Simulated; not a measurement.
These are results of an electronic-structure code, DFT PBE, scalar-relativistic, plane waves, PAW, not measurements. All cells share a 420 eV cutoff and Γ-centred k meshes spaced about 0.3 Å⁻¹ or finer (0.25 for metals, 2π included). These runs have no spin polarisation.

Temperature and zero-point effects are left out.

Two forms of ZnNi were relaxed alike.

A.

```yaml
crystal:
  lattice:
    - [2.65714, 0.00000, 0.00000]
    - [0.00000, 2.65714, 0.00000]
    - [0.00000, 0.00000, 7.06094]
  atoms:
    - { symbol: Zn, position: [0.00000, 0.50000, 0.85067] }
    - { symbol: Zn, position: [0.50000, 0.00000, 0.14933] }
    - { symbol: Ni, position: [0.00000, 0.50000, 0.38534] }
    - { symbol: Ni, position: [0.50000, 0.00000, 0.61466] }
```

B.

```yaml
crystal:
  lattice:
    - [0.00000, 2.89933, 2.89933]
    - [2.89933, 0.00000, 2.89933]
    - [2.89933, 2.89933, 0.00000]
  atoms:
    - { symbol: Zn, position: [0.75000, 0.75000, 0.75000] }
    - { symbol: Zn, position: [0.50000, 0.50000, 0.50000] }
    - { symbol: Ni, position: [0.00000, 0.00000, 0.00000] }
    - { symbol: Ni, position: [0.25000, 0.25000, 0.25000] }
```

**Question.** Which form is favoured at zero pressure, and by what margin per atom?

**Answer.** B is lower, by 24 meV/atom. A has Zn and Ni ordered on fcc sites, space group P4/nmm (No. 129), 12.5 Å³/atom and no gap on its mesh; B has the NaTl (B32) type, space group Fd-3m (No. 227), 12.2 Å³/atom and no gap. Counting all near atoms (those within 1.25 times the shortest distance at each site; a plus sign parts nearer from farther groups), A has Zn 12, Ni 12 and B has Zn 8+6, Ni 8+6. In A, Zn has 4 Ni at 2.51 Å, 4 Zn at 2.66 Å and 4 Zn at 2.82 Å; Ni has 4 Ni at 2.48 Å, 4 Zn at 2.51 Å and 4 Ni at 2.66 Å. In B, Zn has 4 Zn at 2.51 Å, 4 Ni at 2.51 Å and 6 Ni at 2.90 Å; around Ni lie 4 Ni at 2.51 Å, 4 Zn at 2.51 Å and 6 Zn at 2.90 Å. Both come from trial cells of a structure search, whose lowest cell (CuAu (L1_0) type, P4/mmm, 12.1 Å³/atom) lies 120 meV/atom below the lower of the two. The part of the Crystallography Open Database at hand lists ZnNi in space groups No. 123, 216, 221; no cell shown has one of them.

For metals, differences of a few meV/atom aren't resolved. Trial moments fell under 0.15 μB along the way in P4/nmm and Fd-3m; another start might hold them. Cells relaxed within their symmetry can be saddle points. Some types were kept out of the candidates beforehand, so the set may lack a known form.

Timing: 5 of the runs behind this (PBE cell relaxation; inputs of 2 to 4 atoms) needed 19 s to 1.9 min of wall time each (median 47 s), on one thread of Arm Neoverse V1. Launch command: `dft run input.yaml --threads 1 --pin off --max-ram 2560MiB --backend cpu --events-out ev --progress --plain --runs-dir out`. The hosts were shared with other jobs. The program was a development build.
